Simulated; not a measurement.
All numbers below come from DFT PBE, scalar-relativistic, plane waves, PAW. Settings: cutoff 420 eV, Γ-centred meshes spaced at most about 0.3 Å⁻¹, and about 0.25 Å⁻¹ or finer for metals (2π included), Gaussian smearing. No spin polarisation.

These are static total energies at zero pressure.

Two relaxed structures of NbMo3S8:

A.

```cif
data_structure
_symmetry_space_group_name_H-M 'R-3m:H'
_symmetry_Int_Tables_number 166
_cell_length_a 6.4647
_cell_length_b 6.4647
_cell_length_c 20.7604
_cell_angle_alpha 90.000
_cell_angle_beta 90.000
_cell_angle_gamma 120.000
_cell_volume 751.38
loop_
_atom_site_label
_atom_site_type_symbol
_atom_site_symmetry_multiplicity
_atom_site_Wyckoff_symbol
_atom_site_fract_x
_atom_site_fract_y
_atom_site_fract_z
_atom_site_occupancy
Nb1 Nb 3 b 0.33333 0.66667 0.16667 1
Mo1 Mo 9 d 0.33333 0.16667 0.16667 1
S1 S 18 h 0.16437 0.83563 0.09040 1
S2 S 6 c 0.66667 0.33333 0.09171 1
```

B.

```cif
data_structure
_symmetry_space_group_name_H-M 'P-6m2'
_symmetry_Int_Tables_number 187
_cell_length_a 3.2263
_cell_length_b 3.2263
_cell_length_c 28.4352
_cell_angle_alpha 90.000
_cell_angle_beta 90.000
_cell_angle_gamma 120.000
_cell_volume 256.34
loop_
_atom_site_label
_atom_site_type_symbol
_atom_site_symmetry_multiplicity
_atom_site_Wyckoff_symbol
_atom_site_fract_x
_atom_site_fract_y
_atom_site_fract_z
_atom_site_occupancy
Nb1 Nb 1 e 0.66667 0.33333 0.00000 1
Mo1 Mo 2 h 0.33333 0.66667 0.75644 1
Mo2 Mo 1 f 0.66667 0.33333 0.50000 1
S1 S 2 h 0.33333 0.66667 0.94362 1
S2 S 2 h 0.33333 0.66667 0.44553 1
S3 S 2 i 0.66667 0.33333 0.70197 1
S4 S 2 i 0.66667 0.33333 0.18911 1
```

Question: Which is lower in energy, and by how much?

Answer: B is lower, by 196 meV/atom. A has space group R-3m (No. 166), 20.9 Å³/atom and no gap on its mesh; B has Nb and Mo ordered on 2H molybdenite sites, space group P-6m2 (No. 187), 21.4 Å³/atom and no gap. Counting S atoms around Mo and Nb (those within 1.25 times the shortest such distance or 1.15 times the sum of covalent radii, 1.27 where that leaves under three), A and B both have Nb 6, Mo 6. Both come from invented guesses. Shaken at random and relaxed again, A falls into a cell with space group Cm (No. 8), 63 meV/atom lower, so it is a saddle point or a shallow minimum. Shaken at random and relaxed again, B came back. Checks on B: no imaginary mode at Γ (other wave vectors untested).

No dispersion correction is applied, so the spacing and binding between layers, chains or molecules are poorly described (R-3m, P-6m2), and this can change margins and order among such cells. In R-3m, P-6m2 an odd number of electrons in the primitive cell allows no gap without spin; a larger cell or a magnetic state could open one.
